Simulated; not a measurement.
The system is TiS.

```xyz
2
Lattice="3.6087 0.0000 0.0000 -1.8043 3.1252 0.0000 0.0000 0.0000 3.5219" Properties=species:S:1:pos:R:3 pbc="T T T"
Ti    0.0000    0.0000    0.0000
S     1.8043    1.0417    1.7609
```

The cell comes from a database or a generator and needn't be the stable form of this composition.

Base run:

* Program: an electronic-structure code
* Functional: r2SCAN
* Potentials or basis: built-in PAW
* Cutoff: 500 eV (not typed: the program's choice for these potentials)
* k mesh: 6 × 6 × 5
* Occupations: gaussian, width 0.05 eV
* Spin: collinear spin, ferromagnetic start
* Starting moments: [4.0, 0.0] μB
* Fixed moment: 4 μB

Its results: pressure -0.5 GPa; net moment 4.00 μB per cell.

Problem. The run is repeated on the same cell with these changes: fixed moment from 4 μB to none; moments at the start from [4.0, 0.0] to [1.0, 0.0]. What comes out?

Solution. Pressure -22.9 GPa; net moment 0.00 μB per cell.

Caveats: the magnetic or orbital state may not be the lowest; the PAW data sets come from PBE, with cores solved anew for the run's functional, which leaves a small shift of forces and pressure; the total moment is fixed, so each spin has its own Fermi level (some runs); the thresholds are loose for stress (some runs); so large a pressure means that the cell lies far from this level's equilibrium, or that cutoff or potentials fall short (some runs); the starting moments weren't kept (some runs).

Of two timed runs behind this (r2SCAN single point; inputs of 2 atoms), the shorter took 25 s of wall time and the longer 62 s, on 2 threads of Intel Xeon at 2.5 GHz (Skylake/Cascade Lake). Launch command: `dft run input.yaml --threads 2 --pin off --max-ram 5632MiB --backend cpu --events-out ev --progress --plain --runs-dir out`. The hosts were shared, so the times are rough. The program was a development build.
